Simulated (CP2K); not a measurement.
# How the settings of CP2K move a run on GeSe₂

Simulated with CP2K 2026.2. This is a test of settings. The cell was built from a prototype and was relaxed with r2SCAN+rVV10 in plane waves (unnamed code). Not every such cell is a known phase. All runs are without spin polarisation.

Space group P-3m1 (No. 164), trigonal; conventional cell a = 3.598 Å, c = 6.146 Å, 22.97 Å³ an atom. Ge has 6 Se at 2.56 Å; Se has 3 Ge at 2.56 Å.

The base run uses PBE in the SZV-MOLOPT-SR basis.

```
&GLOBAL
 PROJECT run
 RUN_TYPE ENERGY_FORCE
 PRINT_LEVEL LOW
&END GLOBAL
&FORCE_EVAL
 METHOD QS
 STRESS_TENSOR ANALYTICAL
 &DFT
  BASIS_SET_FILE_NAME BASIS_MOLOPT
  POTENTIAL_FILE_NAME GTH_POTENTIALS
  &QS
   EXTRAPOLATION USE_GUESS
  &END QS
  &MGRID
   CUTOFF 350
   REL_CUTOFF 50
  &END MGRID
  &XC
   &XC_FUNCTIONAL PBE
   &END XC_FUNCTIONAL
  &END XC
  &KPOINTS
   SCHEME MONKHORST-PACK 5 5 3
   SYMMETRY F
   FULL_GRID F
  &END KPOINTS
  &SCF
   ADDED_MOS 9
   EPS_SCF 1e-6
   MAX_SCF 80
   &DIAGONALIZATION
   &END DIAGONALIZATION
   &MIXING
    METHOD BROYDEN_MIXING
    ALPHA 0.3
   &END MIXING
   &SMEAR
    METHOD FERMI_DIRAC
    ELECTRONIC_TEMPERATURE [K] 232
   &END SMEAR
   &PRINT
    &ITERATION_INFO
    &END ITERATION_INFO
   &END PRINT
  &END SCF
  &PRINT
   &BAND_STRUCTURE
    FILE_NAME bands.bs
    ADDED_MOS 6
    &KPOINT_SET
     UNITS B_VECTOR
     SPECIAL_POINT 0.00000000 0.00000000 0.00000000
     NPOINTS 0
    &END KPOINT_SET
    &KPOINT_SET
     UNITS B_VECTOR
     SPECIAL_POINT 0.50000000 0.00000000 0.00000000
     NPOINTS 0
    &END KPOINT_SET
    &KPOINT_SET
     UNITS B_VECTOR
     SPECIAL_POINT 0.33333333 0.33333333 0.00000000
     NPOINTS 0
    &END KPOINT_SET
    &KPOINT_SET
     UNITS B_VECTOR
     SPECIAL_POINT 0.00000000 0.00000000 0.50000000
     NPOINTS 0
    &END KPOINT_SET
    &KPOINT_SET
     UNITS B_VECTOR
     SPECIAL_POINT 0.50000000 0.00000000 0.50000000
     NPOINTS 0
    &END KPOINT_SET
    &KPOINT_SET
     UNITS B_VECTOR
     SPECIAL_POINT 0.33333333 0.33333333 0.50000000
     NPOINTS 0
    &END KPOINT_SET
    &KPOINT_SET
     UNITS B_VECTOR
     SPECIAL_POINT 0.15000000 0.00000000 0.00000000
     NPOINTS 0
    &END KPOINT_SET
    &KPOINT_SET
     UNITS B_VECTOR
     SPECIAL_POINT 0.50000000 0.00000000 0.35000000
     NPOINTS 0
    &END KPOINT_SET
   &END BAND_STRUCTURE
  &END PRINT
 &END DFT
 &SUBSYS
  &CELL
   A 3.59831868 0.00000000 0.00000000
   B -1.79915934 3.11623539 0.00000000
   C 0.00000000 0.00000000 6.14615654
  &END CELL
  &COORD
   SCALED
   Ge -0.00000000 -0.00000000 0.00000000
   Se 0.33333333 0.66666667 0.24237906
   Se 0.66666667 0.33333333 0.75762094
  &END COORD
  &KIND Ge
   BASIS_SET SZV-MOLOPT-SR-GTH
   POTENTIAL GTH-PBE
  &END KIND
  &KIND Se
   BASIS_SET SZV-MOLOPT-SR-GTH
   POTENTIAL GTH-PBE
  &END KIND
 &END SUBSYS
 &PRINT
  &STRESS_TENSOR
  &END STRESS_TENSOR
  &FORCES
  &END FORCES
 &END PRINT
&END FORCE_EVAL
```

Command: `cp2k.psmp -i run.inp`. It took 1.9 s on 2 threads of Arm Neoverse V2, on a shared host, peak memory 0.22 GiB.

It converged with a gap of 0.57 eV and a pressure of 10.98 GPa (positive in compression). Pressures on CP2K's grid carry noise of some tenths of a GPa.

Each further run moved one setting: ELECTRONIC_TEMPERATURE (smearing temperature in K); XC_FUNCTIONAL (functional, with the PBE potentials kept); CUTOFF (density grid cutoff in Ry); KPOINTS (Monkhorst-Pack mesh); ALPHA (mixing weight). Changes are from the base run, which isn't itself converged in every setting; energies of another Hamiltonian, functional, basis or charge aren't compared, and those at a high electronic temperature are mostly its entropy term. CP2K's gap is over the listed points.

```
                      setting  how it ended  gap change (eV)  energy change (meV/atom)  pressure change (GPa)  time (s)
ELECTRONIC_TEMPERATURE = 3000     converged             0.01                     -16.7                   0.66       1.8
         XC_FUNCTIONAL = OLYP     converged             0.10                         –                   0.50       1.7
                 CUTOFF = 200     converged             0.00                       0.0                   0.00       1.5
         XC_FUNCTIONAL = BLYP     converged            -0.03                         –                   3.83       1.7
              KPOINTS = 2x2x2     converged             0.04                    -207.7                  -2.00       1.8
ALPHA = 1.5 (poor on purpose)     converged             0.00                       0.0                   0.00         2
```

CUTOFF = 200 changes nothing that matters here. ALPHA = 1.5 changes nothing that matters here.

The runs are scalar-relativistic, without spin-orbit coupling.
